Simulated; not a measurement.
A crystal relaxed with r2SCAN has space group Pm (No. 6) and a = 6.055 Å, b = 3.915 Å, c = 6.589 Å, β = 91.5°.

| atom | site | x | y | z |
| --- | --- | --- | --- | --- |
| La | 1b | 0.7566 | 0.5000 | 0.6630 |
| La | 1a | 0.2476 | 0.0000 | 0.8289 |
| O | 1b | 0.3410 | 0.5000 | 0.6438 |
| O | 1a | 0.6409 | 0.0000 | 0.8356 |
| O | 1b | 0.0176 | 0.5000 | 0.0174 |
| La | 1a | 0.7720 | 0.0000 | 0.1767 |
| Xx | 1b | 0.2741 | 0.5000 | 0.3182 |
| O | 1a | 0.3403 | 0.0000 | 0.1869 |
| O | 1b | 0.6331 | 0.5000 | 0.3235 |
| O | 1a | 0.9769 | 0.0000 | 0.5061 |

With r2SCAN the valence top lies at A–E (0.71 of the way from A) and the conduction bottom at D, 4.19 eV higher; the smallest vertical gap, at Γ–Z (0.67 of the way from Γ), is 4.42 eV. A second conduction valley, at Z, lies only 9 meV higher, so their order isn't settled. With HSE06 the valence top lies at A–E (0.71 of the way from A) and the conduction bottom at D, 5.23 eV higher; the smallest vertical gap, at Γ, is 5.48 eV. Meshes: r2SCAN 4×6×4, HSE06 4×4×2. r2SCAN's ε∞ is 4.3, 4.4 and 4.4 along x, y and z.

Question: Which element is Xx?
A. Lu
B. Sc
C. Y

Answer: A. Xx is Lu: a 10-atom cell of La3LuO6 built on A-La2O3 (relaxed group Pm). La has 7 O at 2.34–2.78 Å; La has 7 O at 2.38–2.72 Å; O has 1 Lu at 2.17 Å and 3 La at 2.38–2.52 Å; O has 4 La at 2.36–2.38 Å; O has 1 Lu at 2.48 Å and 5 La at 2.69–2.78 Å; La has 7 O at 2.35–2.69 Å; Lu has 5 O at 2.17–2.48 Å; O has 2 Lu at 2.18 Å and 2 La at 2.41–2.62 Å (further sites aren't listed).

These are computed values for a spin-unpolarised cell that may be hypothetical; none is a measurement.

Spin-orbit coupling is left out.

Where an edge lies off the special points, it is a point of the mesh or the k point where a search put PBE's edge or least direct gap, reused for the other functionals, whose own edges may lie a little apart.

The meshes of the hybrids are coarse, so their gaps aren't converged to the digits shown.

For a response run the program warns that the ground state's bands aren't all converged, so ε∞ carries an extra error.

Timing: 7 timed runs behind this (inputs of 10 atoms) took 36 s to 6.8 min of wall time each (median 81 s), on 2 threads of AMD EPYC 7R13 (Zen 3), plus one NVIDIA H100 GPU for 3 of the runs. Of these: r2SCAN single point, 36 s on 2 threads; PBE band structure, 37 s on 2 threads; HSE06 single point, 81 s on one NVIDIA H100 GPU, with 2 threads; r2SCAN relaxation, 4.9 min on 2 threads; PBE relaxation, 6.8 min on 2 threads. This isn't a like-for-like benchmark. The hosts were shared, so the times are rough. The program was a development build.
